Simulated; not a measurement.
**BaFCl: the cell at several levels of theory**

The task here is to estimate one member of a computed series from the others.

Program: an electronic-structure code. PAW datasets, plane waves, zero pressure. These are computed values for a spin-unpolarised cell that may be hypothetical; none is a measurement.

## The structure to begin with

The sheet's in-plane cell has a = 4.108 Å, b = 4.108 Å (γ = 120.0°), and its outermost atoms lie 3.34 Å apart along the normal. Around Ba lie 3 Cl at 2.90 Å and 3 F at 2.90 Å; around F lie 3 Ba at 2.90 Å; around Cl lie 3 Ba at 2.90 Å.

Structure file:

```
Ba F Cl
1.0
     4.10815    0.00000    0.00000
    -2.05408    3.55777    0.00000
     0.00000    0.00000   18.00000
Ba F Cl
1 1 1
Direct
  0.00000 0.00000 0.50000
  0.33333 0.66667 0.59274
  0.66667 0.33333 0.40726
```
The sheet repeats along a and b alone.

Set-up of the first run:

The input, input.yaml:

```yaml
crystal:
  lattice:
    - [4.10815372, 0.0, 0.0]
    - [-2.05407686, 3.5577654842, 0.0]
    - [0.0, 0.0, 18.0]
  atoms:
    - { symbol: Ba, position: [0.0, 0.0, 0.5] }
    - { symbol: F, position: [0.3333333333, 0.6666666667, 0.5927388379] }
    - { symbol: Cl, position: [0.6666666667, 0.3333333333, 0.4072611621] }
  periodic: [true, true, false]
kpoints:
  mp_grid: { grid: [6, 6, 1] }
hamiltonian:
  xc: pbe
scf:
  occupations: { method: fermi_dirac, width: 0.02 }
relax:
  f_tol: 0.005
  cell: {}
```

Started as:

```sh
> dft run input.yaml --threads 4 --pin off --max-ram 5529MiB --backend cpu --events-out ev --progress --plain --runs-dir out
```

Among the steps run: Relaxation with PBE; r2SCAN: cell and atoms; PBEsol: cell and atoms; LDA: cell and atoms; Relaxing with HSE06.

One table of the session follows, with a row left open; its other results are not shown here.

```
 level  a (Å)  area (Å²/atom)
   PBE  4.406           5.604
r2SCAN  4.394           5.573
PBEsol  4.337           5.429
   LDA      ?               ?
 HSE06  4.393           5.572
```

Q: Estimate the row for LDA from the others.

As computed: a (Å): 4.272; area (Å²/atom): 5.268. In the column «a (Å)» it is the lowest.

In words: The first relaxation changed the area by +15.0 % from the start. LDA gives the smallest cell and PBE the largest; they differ by 6.4 % in area, a mean of 3.1 % in length.

Caveats from the session: Warnings in the runs' records: slab cell height set, xc potential rough in thin density.

Wall-clock times with 3 atoms in the input: PBEsol relaxation, 8 s; LDA relaxation, 8.9 s; PBE relaxation, 13 s; r2SCAN relaxation, 23 s; HSE06 relaxation, 5.4 min. They ran on 4 threads of Intel Xeon 6975P-C (Granite Rapids). Each time covers all that its run computed. The hosts were shared with other jobs. The program was a development build.
